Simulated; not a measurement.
## LaBi2Au, settings compared

The input file (plane waves):

```yaml
crystal:
  lattice:
    - [4.67590132, -0.0190371, -0.02149123]
    - [-0.0190371, 4.63141251, 0.05736136]
    - [-0.04618875, 0.12328493, 9.69176835]
  atoms:
    - { symbol: Bi, position: [0.259826, 0.249811, 0.831621] }
    - { symbol: Bi, position: [0.769027, 0.761842, 0.176867] }
    - { symbol: La, position: [0.752206, 0.756406, 0.763041] }
    - { symbol: La, position: [0.240936, 0.255992, 0.232471] }
    - { symbol: Bi, position: [0.743277, 0.249679, 0.481443] }
    - { symbol: Bi, position: [0.25242, 0.750365, 0.502678] }
    - { symbol: Au, position: [0.728378, 0.24993, 0.015029] }
    - { symbol: Au, position: [0.223259, 0.773386, 0.994331] }
kpoints:
  mp_grid: { grid: [4, 4, 2], shift: [0.5, 0.5, 0.5] }
magnetization:
  spin_polarized: false
scf:
  occupations: { method: cold, width: 0.0576 }
hamiltonian:
  pseudopotentials: { kind: paw }
  xc: lda
basis:
  ecutwfc: 420
output:
  forces: true
  stress: true
  eigenvalues: true
```

The command:

```bash
dft run input.yaml --threads 1 --pin off --max-ram 2560MiB --backend cpu --events-out ev --progress --plain --runs-dir out
```

Origin of the cell: a known structure type with other elements, at an estimated volume, so it need not be a known compound.

Output of this run (shortened):

```
Pseudopotentials: kind: paw
Pseudopotential: Bi, paw, valence charge 15, recommended cutoff 420 eV (normal), Bi.paw
Pseudopotential: La, paw, valence charge 11, recommended cutoff 420 eV (normal), La.paw
Pseudopotential: Au, paw, valence charge 19, recommended cutoff 420 eV (normal), Au.paw
Functional definition: SPW92
  exchange = slater_x
  correlation = pw_c
Crystal: 8 atoms, lattice volume = 209.844 Å³
Basis set: ecut = 420 eV, 4097 PW (Γ)
Bands: 72, of which v1, the nominal top of the filled ones, is band 60 counted from 1 (59 counted from 0)
Symmetry: 1 space group operations
Space group: P1 (ITA 1), of the structure as read, at distance tolerance 5.9e-5 Å
k-points: 16 of 32 (time reversal used)
[… 8 lines left out …]
Initial density: superposition of atomic densities (neutral atoms: chi_scale 0, normalization atom), corrected by the library's trained network
Functional: x = slater, c = lda
SCF iter   1: F=—  HF=-86230.762254 eV  Δρ=6.43e-3  dr2=3.84e-1
SCF iter   2: F=—  HF=-86230.739219 eV  S|Δr|=    0.00e0  Δρ=3.41e-3  dr2=1.50e-1  defer=112
SCF iter   3: F=—  HF=-86230.724228 eV  S|Δr|=    0.00e0  Δρ=6.84e-4  dr2=7.63e-3  defer=112
SCF iter   4: F=—  HF=-86230.723494 eV  S|Δr|=    0.00e0  Δρ=3.64e-4  dr2=8.45e-4  defer=112
SCF iter   5: F=—  HF=-86230.723345 eV  S|Δr|=    0.00e0  Δρ=1.25e-4  dr2=1.19e-4  defer=112
SCF iter   6: F=—  HF=-86230.723346 eV  S|Δr|=    0.00e0  Δρ=3.63e-5  dr2=4.93e-6  defer=112
SCF iter   7: F=—  HF=-86230.723593 eV  S|Δr|=    0.00e0  Δρ=1.10e-5  dr2=4.32e-7  defer=112
SCF iter   8: F=-86230.723593 eV  HF=-86230.723593 eV  S|Δr|=    0.00e0  Δρ=3.74e-6  dr2=5.35e-8
SCF 1 converged in 8 iterations: F = -86230.723593 eV  dr2 = 5.35e-8
SCF converged after 8 iterations
Stability not checked: this state was not tested for a lower state beside it, because cold or Methfessel-Paxton smearing, or corrected tetrahedra, fill the levels in a way that the test cannot read (fill_not_monotonic; […]
Free energy (F): -86230.723593 eV
Harris-Foulkes:  -86230.723593 eV  (|F-HF|=2.63e-8)
Internal energy: -86230.718341 eV  (E = F + TS)
E sigma→0 (E₀):  -86230.721842 eV
Entropy (-TS):   -0.005252 eV (-0.657 meV/atom)
Fermi energy:    14.132415 eV
--- Per-component energies (eV) ---
  E_band       = -880.634185
  E_kinetic    = 2823.805586
  E_local      = -12862.747263  (includes V_loc(G=0)·N_el)
  E_nonlocal   = 2612.688713
  E_hartree    = 5003.543020
  E_xc         = -1338.612538
  E_vxc        = -1432.346722  (∫ρ·V_xc dr)
  E_paw        = -70749.933127  (= ΣΔE_a)
  E_vpaw       = -2029.119283  (= ΣTr[D̂ρ^β])
  E_aug_tail   = 0.000485  (compensation charges beyond the density's cutoff)
  E_ewald      = -11721.134545
  E_core_change = 1.671329  (= ΣΔE_core)
  E_smearing   = -0.005252  (= −TS)
  Σ components = -86230.723593   (vs F -86230.723593, Δ=0.00e0)
--- Forces (eV/Å), atoms counted from 1 ---
[… 3 lines left out …]
  atom   4  La     0.433508     0.136078     0.028560
  atom   5  Bi     0.040827     0.050999     0.652242
  atom   6  Bi    -0.037242    -0.023794    -0.100366
  atom   7  Au     0.210957     0.557095    -0.500038
  atom   8  Au     0.459912    -0.842708     0.182081
  max |Σ_I F_I| component: 7.60e-5 eV/Å
--- Stress (GPa, compression-positive) ---
        2.137144       0.434228       0.223654
        0.434228       2.046734      -1.913448
        0.223654      -1.913448       2.871289
  P = ⅓ Tr σ = 2.3517 GPa (23.517 kbar)
```

The same input was run again with these changes:

1. `scf.lower_state_search` default → light; `basis.ecutrho_ratio` default → 6
2. `scf.occupations.width` 0.0576 → default; `scf.occupations.method` cold → tetrahedron_uncorrected; `basis.ecutrho_ratio` default → 6; `hamiltonian.xc` lda → pbesol
3. `scf.lower_state_search` default → "off"; `crystal.symmetry` default → { detect: false }
4. `hamiltonian.xc` lda → PBE-sol; `scf.max_iter` default → 100

```tsv
run	end	SCF iterations	P (GPa)	max force component (eV/Å)	moment (μB)	ΔE(σ→0) (meV/atom)
base	converged	8	2.35	1.052	–	0
1	converged	8	2.35	1.052	–	0.03
2	converged	8	4.42	1.340	–	–
3	converged	8	2.35	1.052	–	0.00
4	input refused	0	–	–	–	–
```

Energies are compared only where functional, datasets, charge and starting cell are the same.

Caveats of the base run: no spin-orbit coupling, though heavy elements are present; the k mesh is coarse if the cell is a metal.

The base run ran for 26 s on 1 thread of Arm Neoverse V1, with other jobs on the host, peak memory 0.51 GiB, from the program's own first density.
